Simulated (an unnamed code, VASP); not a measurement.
## Two plane-wave programs on TiSe

```
CELL_PARAMETERS angstrom
0.00000 3.10300 3.10300
3.10300 0.00000 3.10300
3.10300 3.10300 0.00000
ATOMIC_POSITIONS crystal
Ti 0.00240 0.99970 0.00142
Se 0.24289 0.24226 0.26553
```

Change from the starting cell: atoms moved at random, drawn with an rms of 0.05 Å.

Alike in both runs: task single point; functional PBE; k mesh 8 × 8 × 8; occupations fermi-dirac, width 0.05 eV; no spin polarisation.

|  | VASP | unnamed code |
| --- | --- | --- |
| version | VASP 6.6.1 | unnamed code |
| potentials or method | VASP PAW PBE potentials, release 64 (Ti_sv, Se) | unnamed-code PAW |
| plane-wave cutoff (eV) | 520 | 420 |
| valence electrons in the cell | 18 | 28 |

The unnamed code gave:

* gap on the k mesh at the Fermi level (eV): none
* pressure (GPa): -9.8
* largest component of the traceless stress (GPa): 0.50
* rms of the force components (eV/Å): 0.113

Problem. Estimate VASP's values.

Solution. gap on the k mesh at the Fermi level (eV): none; pressure (GPa): -9.8; largest component of the traceless stress (GPa): 0.51; rms of the force components (eV/Å): 0.114.

Atom by atom the forces differ by 0.001 eV/Å (rms over components). A gap of «none» marks a metal or a gap that the smearing closes. With one functional, cell and mesh, what is left measures potentials, basis and numerics. The two sets of potentials don't hold the same shells in valence.

Run times:

- unnamed code: 18 s of wall time on 1 thread of an Intel Xeon at 2.3 GHz, started by `dft run input.yaml --threads 1 --pin off --max-ram 3584MiB --backend cpu --events-out ev --progress --plain --runs-dir out`.

Each time is that of a single run on a shared host, so it is rough. A time includes anything else that the run computed. The unnamed code was a development build.
